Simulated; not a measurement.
Theory: DFT PBE, scalar-relativistic, plane waves, PAW. Settings: cutoff 420 eV, Γ-centred meshes spaced at most about 0.3 Å⁻¹, and about 0.25 Å⁻¹ or finer for metals (2π included), Gaussian smearing. No spin polarisation.

All energies are static (0 K, no zero-point motion).

Two forms of BaY₃Si were relaxed alike.

A.

```
Ba Y Si
1.0
     5.62301    0.00000    0.00000
     0.00000    5.62301    0.00000
     0.00000    0.00000    5.62301
Ba Y Si
1 3 1
Direct
  0.00000 0.00000 0.00000
  0.50000 0.00000 0.50000
  0.50000 0.50000 0.00000
  0.00000 0.50000 0.50000
  0.50000 0.50000 0.50000
```

B.

```
Ba Y Si
1.0
    10.33322    0.00000    0.00000
    -5.16661    8.94883    0.00000
     0.00000    0.00000    4.22980
Ba Y Si
2 6 2
Direct
  0.33333 0.66667 0.00000
  0.66667 0.33333 0.00000
  0.70190 0.00000 0.00000
  0.00000 0.70190 0.00000
  0.29810 0.29810 0.00000
  0.29810 0.00000 0.00000
  0.00000 0.29810 0.00000
  0.70190 0.70190 0.00000
  0.00000 0.00000 0.24924
  0.00000 0.00000 0.75077
```

Question: Which would you expect to be lower, and how large is the difference?

Answer: A is lower, by 0.70 eV/atom. A has the antiperovskite type, space group Pm-3m (No. 221), 35.6 Å³/atom and no gap on its mesh; B has space group P6/mmm (No. 191), 39.1 Å³/atom and no gap. B holds Si–Si chains (shortest 2.11 Å); in A the shortest Si–Si distance is 5.62 Å. The denser one is the lower, and pressure would at first widen the difference. In A, Ba is surrounded by 12 Y at 3.98 Å; Y has 2 Si at 2.81 Å, 4 Ba at 3.98 Å and 8 Y at 3.98 Å; around Si lie 6 Y at 2.81 Å. In B, Ba has 6 Y at 3.64 Å and 2 Ba at 4.23 Å; around Y lie 2 Y at 3.08 Å, 2 Si at 3.26 Å, 2 Ba at 3.64 Å and 3 Y at 4.17–4.23 Å; Si is surrounded by 2 Si at 2.11–2.12 Å and 6 Y at 3.26 Å. Both come from invented guesses. Shaken at random and relaxed again, A falls into a cell with space group Pmma (No. 51), 14 meV/atom lower and the lowest form computed, so it is a saddle point or a shallow minimum.

Cells without such a test can be saddle points. Some structure types and database cells were kept out of the candidates from the start, so a known form may be missing.
